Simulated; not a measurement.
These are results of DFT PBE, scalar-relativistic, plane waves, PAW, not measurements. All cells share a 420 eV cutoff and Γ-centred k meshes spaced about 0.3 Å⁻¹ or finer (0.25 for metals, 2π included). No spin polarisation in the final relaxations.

Temperature and zero-point effects are left out. All come from trial cells, and lower structures may exist.

Question: Order these relaxed structures of Cd3O by energy, lowest first, with the energy over the lowest of them.
A.

```
CELL_PARAMETERS angstrom
3.30724 0.00000 0.00000
-1.65362 2.86415 0.00000
0.00000 0.00000 7.74789
ATOMIC_POSITIONS crystal
Cd 0.66667 0.33333 0.50000
Cd 0.33333 0.66667 0.19197
Cd 0.33333 0.66667 0.80803
O 0.66667 0.33333 0.00000
```

B.

```
CELL_PARAMETERS angstrom
5.29227 0.00000 0.00000
-2.64613 4.58324 0.00000
0.00000 0.00000 6.28040
ATOMIC_POSITIONS crystal
Cd 0.34732 0.00000 0.25000
Cd 0.00000 0.34732 0.25000
Cd 0.65268 0.65268 0.25000
Cd 0.65268 0.00000 0.75000
Cd 0.00000 0.65268 0.75000
Cd 0.34732 0.34732 0.75000
O 0.00000 0.00000 0.00000
O 0.00000 0.00000 0.50000
```

C.

```
CELL_PARAMETERS angstrom
-1.63485 2.59035 4.54488
1.63485 -2.59035 4.54488
1.63485 2.59035 -4.54488
ATOMIC_POSITIONS crystal
Cd 0.18475 0.18475 0.00000
Cd 0.81525 0.81525 0.00000
Cd 0.50000 0.50000 0.00000
O 0.00000 0.50000 0.50000
```

D.

```
CELL_PARAMETERS angstrom
5.07087 -2.54045 0.00000
5.07087 2.54045 0.00000
0.00000 0.00000 6.29604
ATOMIC_POSITIONS crystal
Cd 0.38703 0.25170 0.75000
Cd 0.74830 0.61297 0.75000
Cd 0.00000 0.00000 0.00000
Cd 0.00000 0.00000 0.50000
Cd 0.25170 0.38703 0.25000
Cd 0.61297 0.74830 0.25000
O 0.69433 0.30567 0.25000
O 0.30567 0.69433 0.75000
```

Answer: B (0 meV/atom), A (17 meV/atom), C (67 meV/atom), D (92 meV/atom). Forms: B P6_3/mcm; A P-6m2; C Immm; D Cmcm. Counting Cd atoms around O (those within 1.25 times the shortest such distance or 1.15 times the sum of covalent radii, 1.27 where that leaves under three; a plus sign parts nearer from farther groups): B has O 6; A has O 6; C has O 4+2; D has O 4.

With atoms moved at random, P6_3/mcm came back. Without a clear test, and held by symmetry: P-6m2, Immm and Cmcm. Some candidate types were left out of the draw beforehand, so a known form may be missing.

Timing: 8 of the runs behind this (inputs of 4 to 8 atoms; 1 unconverged or failed) lasted 30 s to 8.4 min of wall time each (median 1.9 min), on one thread of AMD EPYC 7R43 (Zen 3). Launch command: `dft run input.yaml --threads 1 --pin off --max-ram 2560MiB --backend cpu --events-out ev --progress --plain --runs-dir out`. The hosts were shared with other jobs. The program was a development build.
